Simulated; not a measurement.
**Calculated quadrupolar parameters for Te4Mo3 under strain**

The cell is a refined structure from the COD, relaxed with PBE at fixed cell and then changed (z compressed by 2 %, ions relaxed).

```xyz
14
Lattice="5.0895 2.9384 3.8135 -5.0895 2.9384 3.8135 0.0000 -5.8768 3.8135" Properties=species:S:1:pos:R:3 pbc="T T T"
Te    0.0000    0.0000    3.4159
Te    0.0000    0.0000    8.0246
Te    1.2812    2.9296    6.6253
Te   -3.1777   -0.3553    6.6253
Te    1.8965   -2.5743    6.6253
Te   -1.2812   -2.9296    4.8153
Te    3.1777    0.3553    4.8153
Te   -1.8965    2.5743    4.8153
Mo    3.5494    3.1143    4.9635
Mo   -4.4718    1.5168    4.9635
Mo    0.9223   -4.6310    4.9635
Mo   -3.5494   -3.1143    6.4770
Mo    4.4718   -1.5168    6.4770
Mo   -0.9223    4.6310    6.4770
```

Atoms are numbered from 1 in the order listed; like atoms form one site, named after its first atom.

All values are calculated (DFT, PBE, plane waves and PAW, scalar-relativistic, 420 eV cutoff, Γ-centred 5×5×5 k-points, Fermi–Dirac smearing 0.05 eV), not measured.

C_Q = eQV_zz/h, which is 24.18 MHz for Q = 1 b and V_zz = 10²¹ V/m²; η = (V_xx − V_yy)/V_zz. ν_Q = 3|C_Q|/[2I(2I − 1)].

⁹⁷Mo: I = 5/2, Q = 255.0 mb. Nuclear quadrupole moments: year-2017 set (Pyykkö).

```
site  atoms (order as listed)                               first shell  C_Q (MHz)     η  ν_Q (MHz)
  Mo    9, 10, 11, 12, 13, 14  4 Mo at 2.68–2.77 Å, 5 Te at 2.72–2.82 Å       23.3  0.37       3.49
```

Te has no stable isotope with a ground-state quadrupole moment in the table, so these sites are left out.

The run finds no gap above 0.1 eV (a metal, or nearly one), so the gradients can move by 10 % or more with the k-mesh. Without spin–orbit coupling the gradients at and beside Te can be off by some per cent, at some sites by more.

Time and hardware: the run behind this (14 atoms in its input) took 26 s of wall time on 4 threads of Intel Xeon 6975P-C (Granite Rapids), with a peak memory of 1.7 GiB. Command: `dft run input.yaml --threads 4 --pin off --max-ram 8192MiB --backend cpu --events-out ev --progress --plain --runs-dir out`. The host was shared, and the program was a development build.
